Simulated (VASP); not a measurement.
A run of VASP 6.6.1:

POSCAR

```
RbCl
1.0
    0.0000000000      3.8359161061      3.6876717036
    3.8359161061      0.0000000000      3.6876717036
    3.8359161061      3.8359161061      0.0000000000
Rb Cl
1 1
Direct
    0.0000000000      0.0000000000      0.0000000000
    0.2500000000      0.2500000000      0.2500000000
```

File INCAR.step1:

```
ALGO     = Normal         # electronic algorithm
EDIFF    = 1E-5           # SCF threshold, eV
ENCUT    = 520            # plane-wave cutoff, eV
GGA      = PE             # functional
ISIF     = 2              # what is computed and relaxed
ISMEAR   = 0              # smearing method
LASPH    = True           # aspherical terms in the spheres
LREAL    = False          # projectors in reciprocal space
LWAVE    = True           # write WAVECAR
NBANDS   = 15             # bands
NELM     = 100            # most SCF steps
PREC     = Accurate       # precision mode
SIGMA    = 0.01           # smearing width, eV
```

File INCAR.step2:

```
ALGO     = Normal         # electronic algorithm
EDIFF    = 1E-6           # SCF threshold, eV
ENCUT    = 520            # plane-wave cutoff, eV
GGA      = PE             # functional
HFSCREEN = 0.2079         # screening, 1/A
ISIF     = 2              # what is computed and relaxed
ISMEAR   = 0              # smearing method
ISTART   = 1            
LASPH    = True           # aspherical terms in the spheres
LCHARG   = True           # write CHGCAR
LELF     = True           # ELF
LHFCALC  = True           # exact exchange
LREAL    = False          # projectors in reciprocal space
LVHAR    = True         
LWAVE    = False          # write WAVECAR
NBANDS   = 15             # bands
NELM     = 100            # most SCF steps
PREC     = Accurate       # precision mode
PRECFOCK = Normal       
SIGMA    = 0.01           # smearing width, eV
```

The input KPOINTS:

```
k-points
0
Gamma
  4 4 4
```

Potentials or basis: VASP PAW PBE potentials, release 64 (Rb_sv, Cl).

Run with:

```console
$ cat potpaw_PBE.64/Rb_sv/POTCAR potpaw_PBE.64/Cl/POTCAR > POTCAR
$ cp INCAR.step1 INCAR
$ mpirun -np 1 vasp_std > vasp.out
$ cp INCAR.step2 INCAR
$ mpirun -np 1 vasp_std > vasp.out
```

Hardware: 1 thread of Intel(R) Xeon(R) Platinum 8559C (Emerald Rapids), on a shared host.

Task: How long does it take, and how much memory?

Result: Run time: 16 min on 1 thread of Intel(R) Xeon(R) Platinum 8559C (Emerald Rapids), on a shared host, peak memory 0.35 GiB. Counts: scf iterations 10, k points 13.
